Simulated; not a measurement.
This run works on a generated trial structure, not on a known crystal.

Input and command of a plane-wave DFT calculation:

```yaml
crystal:
  lattice:
    - [0.0, 2.3562637581, 2.3562637581]
    - [2.3562637581, 0.0, 2.3562637581]
    - [2.3562637581, 2.3562637581, 0.0]
  atoms:
    - { symbol: Fe, position: [0.0, 0.0, 0.0], spin: 2.95 }
    - { symbol: Co, position: [0.5, 0.5, 0.5], spin: 1.84 }
basis:
  ecutwfc: 420
kpoints:
  mp_grid: { grid: [20, 20, 20] }
hamiltonian:
  xc: pbe
scf:
  occupations: { method: gaussian, width: 0.1 }
output:
  forces: true
  stress: true
  eigenvalues: true
  populations: true
  write_density: true
  write_potential: true
  elf: true
  volumetric_format: npy
magnetization:
  spin_polarized: true
relax:
  adjacent_minimum: "off"
  f_tol: 0.01
  max_steps: 80
  cell: { stress_tol: 0.05 }
```

```bash
dft run input.yaml --threads 1 --pin off --max-ram 2560MiB --backend cpu --events-out ev --progress --plain --runs-dir out
```

Processor: AMD EPYC (Zen 3), 1 thread, on a host shared with other jobs.

Task: Estimate time, memory and problem size.

Result: About 2.8 min, peak memory 0.57 GiB. It solves 23 bands at 256 k points (after reduction by symmetry) with about 531 plane waves (on the last cell), in 45 SCF iterations over 4 ionic steps.
